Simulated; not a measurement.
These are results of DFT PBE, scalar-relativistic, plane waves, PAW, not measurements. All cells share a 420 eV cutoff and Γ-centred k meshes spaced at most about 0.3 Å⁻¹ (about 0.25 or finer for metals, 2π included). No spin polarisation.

These are static total energies at zero pressure.

Two relaxed structures of Si2WC3:

1.

```xyz
6
Lattice="-1.5270 4.8158 2.3209 1.5270 -4.8158 2.3209 1.5270 4.8158 -2.3209" Properties=species:S:1:pos:R:3 pbc="T T T"
Si    0.0000    3.2074    0.0180
Si    0.0000    6.4243    0.0180
W     0.0000    0.0000    4.5172
C     0.0000    1.7389    3.4379
C     1.5270    3.0769    1.1169
C     1.5270    0.0000    1.3363
```

2.

```xyz
6
Lattice="3.0139 0.0000 0.0000 -1.5069 2.6101 0.0000 0.0000 0.0000 8.0890" Properties=species:S:1:pos:R:3 pbc="T T T"
Si    0.0000    0.0000    7.2637
Si    0.0000    1.7401    4.7170
W     0.0000    0.0000    1.6425
C     0.0000    1.7401    0.0252
C     0.0000    0.0000    5.4246
C     0.0000    1.7401    2.8886
```

**Question.** Which is lower in energy, and by how much?

**Answer.** Cell 2 is lower, by 179 meV/atom. Cell 1 has Si and W ordered on zinc blende sites, space group Imm2 (No. 44), 11.4 Å³/atom and no gap on its mesh; cell 2 has space group P3m1 (No. 156), 10.6 Å³/atom and a gap of 0.76 eV. Counting C atoms around Si and W (those within 1.25 times the shortest such distance or 1.15 times the sum of covalent radii; a plus sign parts nearer from farther groups), cell 1 has Si 4, W 4 and cell 2 has Si 4, W 3+3. The denser one is the lower, and pressure would at first widen the difference. Even the lower one lies +0.14 eV/atom against the reference forms of the elements (uncorrected), so neither is stable at this level. In cell 1, Si is surrounded by 4 C at 1.89–1.91 Å; around W lie 4 C at 2.05–2.11 Å; around C on a site of symmetry m lie 3 Si at 1.89–1.91 Å and 1 W at 2.05 Å; 1 more site not described. In cell 2, Si on its first site has 4 C at 1.84–1.94 Å and 1 W at 2.47 Å; W has 3 C at 2.14 Å, 3 C at 2.38 Å and 1 Si at 2.47 Å; around C on its first site lie 3 Si at 1.94 Å and 3 W at 2.38 Å; 3 more sites not described. Both come from invented guesses.

These runs have no spin–orbit coupling, which can matter for W. Kohn–Sham gaps at this level usually fall short of measured ones. Cells relaxed within their symmetry can be saddle points.
